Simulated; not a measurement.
Computed with an electronic-structure code, DFT PBE, scalar-relativistic, plane waves, PAW. Settings: cutoff 420 eV, Γ-centred meshes spaced at most about 0.3 Å⁻¹, and about 0.25 Å⁻¹ or finer for metals (2π included), Gaussian smearing. No spin polarisation.

All energies are static (0 K, no zero-point motion).

Compare these two cells of Mo₂Ru₃, each relaxed at this level.

A. Space group P6_3/mmc (No. 194), hexagonal, a = 2.754 Å, c = 22.291 Å. Mo has 3 Ru at 2.70 Å, 6 Mo at 2.75 Å and 3 Mo at 2.94 Å; around Ru on a site of symmetry -6m2 lie 12 Ru at 2.67–2.75 Å; Ru on a site of symmetry 3m is surrounded by 9 Ru at 2.67–2.75 Å and 3 Mo at 2.70 Å.

B. Space group P6_3/mmc (No. 194), hexagonal, a = 2.765 Å, c = 22.014 Å. Mo has 6 Ru at 2.70–2.74 Å and 6 Mo at 2.76 Å; Ru on a site of symmetry 3m has 3 Mo at 2.70 Å and 9 Ru at 2.70–2.76 Å; Ru on a site of symmetry -6m2 has 6 Mo at 2.74 Å and 6 Ru at 2.76 Å.

Question: Which arrangement of the elements on these sites is preferred, and by what margin?

Answer: B is lower, by 59 meV/atom. The two share one framework of sites and differ in which element sits where. A has Mo and Ru ordered on hcp sites, space group P6_3/mmc (No. 194), 14.6 Å³/atom and no gap on its mesh; B has Mo and Ru ordered on hcp sites, space group P6_3/mmc (No. 194), 14.6 Å³/atom and no gap. Counting all near atoms (those within 1.25 times the shortest distance at each site), A and B both have Mo 12, Ru 12. Even the lower one lies +0.05 eV/atom against the reference forms of the elements (uncorrected), so neither is stable at this level. Both come from invented guesses.
